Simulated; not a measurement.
The elements of this relaxed trial crystal are hidden behind letters.

```
lattice vectors (Å)
   1.8248    1.0536   14.8612
  -1.8248    1.0536   14.8612
   0.0000   -2.1071   14.8612
fractional positions
X 0.4003 0.4003 0.4003
X 0.5997 0.5997 0.5997
Z 0.0000 0.0000 0.0000
Z 0.8004 0.8004 0.8004
Z 0.1996 0.1996 0.1996
Q 0.6992 0.6992 0.6992
Q 0.1013 0.1013 0.1013
Q 0.5000 0.5000 0.5000
Q 0.8987 0.8987 0.8987
Q 0.3008 0.3008 0.3008
```

Theory: DFT PBE, scalar-relativistic, plane waves, PAW. Settings of the last relaxation (10-atom cell): 420 eV, 12×12×12 k points, Gaussian smearing of 0.02 eV, no spin polarisation.

| Property | Result |
| --- | --- |
| Space group | R-3m (No. 166) |
| Conventional cell | a = 3.650 Å, c = 44.584 Å |
| Volume per atom | 17.14 Å³ |
| Density | 3.92 g/cm³ |
| Formation energy | −0.867 eV/atom |
| Gap on the 12×12×12 mesh of the 10-atom cell | 0.79 eV |

Energies are uncorrected and count from the elements' standard states at the same level.

Question: X is an s-block element of period 3, Z is a d-block element of period 4 and Q is a p-block element of period 3. Which elements are they?

Answer: X = Mg, Z = Zn, Q = S, so the formula is Mg2Zn3S5. Density times volume gives a mean mass of 3.92 × 17.14/1.6605 = 40.5 u per atom, and this set has 40.5 u. Among the elements that the hints allow, noble gases aside, only these give it. Mg is surrounded by 6 S at 2.61 Å; Zn on a site of symmetry -3m has 6 S at 2.56 Å; around S on a site of symmetry 3m lie 3 Zn at 2.56 Å and 3 Mg at 2.61 Å; 3 more sites not described.

Kohn–Sham gaps at this level usually fall short of measured ones. A structure relaxed within its symmetry needn't be a true minimum.

Wall-clock times with 10 atoms in the input, where recorded: PBE single point, 11 s; PBE cell relaxation (2 runs), 60 s to 4.5 min each. They ran on 4 threads of AMD EPYC (Zen 3). Launch command: `dft run input.yaml --threads 4 --pin off --max-ram 8192MiB --backend cpu --events-out ev --progress --plain --runs-dir out`. Each time covers all that its run computed. The hosts were shared, and the program was a development build.
